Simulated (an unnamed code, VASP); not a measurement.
**CaS: VASP beside the unnamed code**

```xyz
2
Lattice="0.0000 2.8251 2.8251 2.8251 0.0000 2.8251 2.8251 2.8251 0.0000" Properties=species:S:1:pos:R:3 pbc="T T T"
Ca    0.0000    0.0000    0.0000
S     2.8251    2.8251    2.8251
```

The cell was built by a generator and needn't be a form met in nature.

Alike in both runs: task relaxation of cell and atoms; functional r2SCAN; k mesh 8 × 8 × 8; occupations fermi-dirac, width 0.05 eV; no spin polarisation.

|  | VASP | unnamed code |
| --- | --- | --- |
| version | VASP 6.6.1 | unnamed code |
| potentials or method | VASP PAW PBE potentials, release 64 (Ca_sv, S) | PAW plane waves |
| plane-wave cutoff (eV) | 600 | 500 |
| valence electrons in the cell | 16 | 16 |

```csv
,VASP,unnamed code,unnamed code less VASP
"gap on the k mesh at the Fermi level, each at its own relaxed structure (eV)",2.82,2.80,-0.013
relaxed volume (Å³/atom),23.22,23.11,-0.105
relaxed cell length with the largest relative difference (Å),4.034,4.028,-0.0061
energy change over the relaxation (meV/atom),-4,-3,+1.3
```

Caveats: the PAW data sets were made with another functional, which shifts forces and pressure a little (VASP). A k mesh can miss the band edges. r2SCAN opens gaps a little over a GGA but as a rule still falls short of measured ones.

Time and hardware:

|  | VASP | unnamed code |
| --- | --- | --- |
| wall time | not given | 8.8 s |
| run on | 1 core | 2 threads |
| processor | AMD EPYC 7R43 (Zen 3) | Arm Neoverse V2 |
| launch command | `mpirun -np 1 vasp_std > vasp.out` | `dft run input.yaml --threads 2 --pin off --max-ram 3584MiB --backend cpu --events-out ev --progress --plain --runs-dir out` |

Each time is that of a single run on a host shared with other jobs, which can slow it. The unnamed code's time covers its whole relaxation, of 4 steps. The unnamed code was a development build.
